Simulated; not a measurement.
A run of the program:

File input:

```
crystal:
  lattice:
    - [2.28523, -2.75952, 0.0]
    - [2.28523, 2.75952, 0.0]
    - [0.0, 0.0, 3.61376]
  atoms:
    - { symbol: Sn, position: [0.0, 0.0, 0.0] }
    - { symbol: S, position: [0.5, 0.5, 0.5] }
hamiltonian:
  xc:
    exchange: hjs_pbesol
    correlation: pbesol
    exx: { coeff: 0.25, omega: 0.207 }
  pseudopotentials: { kind: paw }
kpoints:
  mp_grid: { grid: [4, 4, 4] }
  band_path:
    path:
      - [[0.0, 0.0, 0.0], [0.421448129, 0.421448129, 0.0], [0.0, 0.5, 0.0], [0.0, 0.5, 0.5], [0.421448129, 0.421448129, 0.5], [0.0, 0.0, 0.5], [0.0, 0.0, 0.0], [-0.5, 0.5, 0.0], [-0.421448129, 0.578551871, 0.0], [-0.421448129, 0.578551871, 0.5], [-0.5, 0.5, 0.5], [-0.5, 0.5, 0.0]]
      - [[0.0, 0.0, 0.5], [-0.5, 0.5, 0.5]]
    npoints: 4
scf:
  occupations: { method: fermi_dirac, width: 0.05 }
  n_extra_bands: 6
output:
  forces: true
  stress: true
  eigenvalues: true
  fatbands: false
```

Hardware: 1 × NVIDIA H100 80GB HBM3 with 2 threads of AMD EPYC 7R13 Processor (Zen 3) (shared host).

**Question.** How long does it take, and how much memory?

**Answer.** Run time: 31 s on 1 × NVIDIA H100 80GB HBM3 with 2 threads of AMD EPYC 7R13 Processor (Zen 3), with other jobs on the host, peak memory 1.8 GiB. Counts: scf iterations 14, plane waves 895, k points 21, bands 16.
